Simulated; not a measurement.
Method: DFT PBE, scalar-relativistic, plane waves, PAW. All cells share a 420 eV cutoff and Γ-centred k meshes spaced about 0.3 Å⁻¹ or finer (0.25 for metals, 2π included). No spin polarisation in the final relaxations.

Temperature and zero-point effects are left out. All come from trial cells, and lower structures may exist.

Question: Which of these relaxed structures of Hf3TiN3 is the lowest in energy?
A. Space group P4/mmm (No. 123), tetragonal, a = 3.205 Å, c = 8.660 Å. Around Hf on a site of symmetry 4/mmm lie 6 N at 2.21–2.27 Å and 12 Hf at 3.20–3.27 Å; Hf on a site of symmetry 4mm has 5 N at 2.27–2.36 Å, 4 Ti at 3.00 Å and 8 Hf at 3.20–3.27 Å; Ti is surrounded by 2 N at 2.12 Å and 8 Hf at 3.00 Å; N on a site of symmetry 4/mmm has 6 Hf at 2.27–2.36 Å; 1 more site not described.
B. Space group P4/mmm (No. 123), tetragonal, a = 4.454 Å, c = 4.534 Å. Around Hf on a site of symmetry 4/mmm lie 6 N at 2.23–2.27 Å, 4 Ti at 3.15 Å and 8 Hf at 3.18 Å; Hf on a site of symmetry mmm has 4 N at 2.23–2.27 Å, 8 Hf at 3.15–3.18 Å and 4 Ti at 3.18 Å; around Ti lie 4 N at 2.23 Å and 12 Hf at 3.15–3.18 Å; around N on a site of symmetry mmm lie 2 Ti at 2.23 Å and 4 Hf at 2.23–2.27 Å; 1 more site not described.
C. Space group Pm-3m (No. 221), cubic, a = 4.473 Å. Around Hf lie 4 N at 2.24 Å, 4 Ti at 3.16 Å and 8 Hf at 3.16 Å; Ti is surrounded by 6 N at 2.24 Å and 12 Hf at 3.16 Å; N is surrounded by 2 Ti at 2.24 Å and 4 Hf at 2.24 Å.

Answer: A. It has space group P4/mmm (No. 123); the next, B, with space group P4/mmm (No. 123), lies 80 meV/atom higher. Counting N atoms around Hf and Ti (those within 1.25 times the shortest such distance or 1.15 times the sum of covalent radii; a slash parts the counts of unlike sites), the lowest has Hf 5/6, Ti 2 and the next has Hf 4/6, Ti 4.

Spin–orbit coupling, which can matter for Hf, is left out. Cells relaxed within their symmetry can be saddle points. Some types were kept out of the candidates beforehand, so the set may lack a known form.

Cost: 6 of the runs behind this (PBE cell relaxation; inputs of 7 atoms) needed 54 s to 3.5 min of wall time each (median 2.3 min), on one thread of Arm Neoverse V2. Launch command: `dft run input.yaml --threads 1 --pin off --max-ram 2560MiB --backend cpu --events-out ev --progress --plain --runs-dir out`. The hosts were shared with other jobs. The program was a development build.
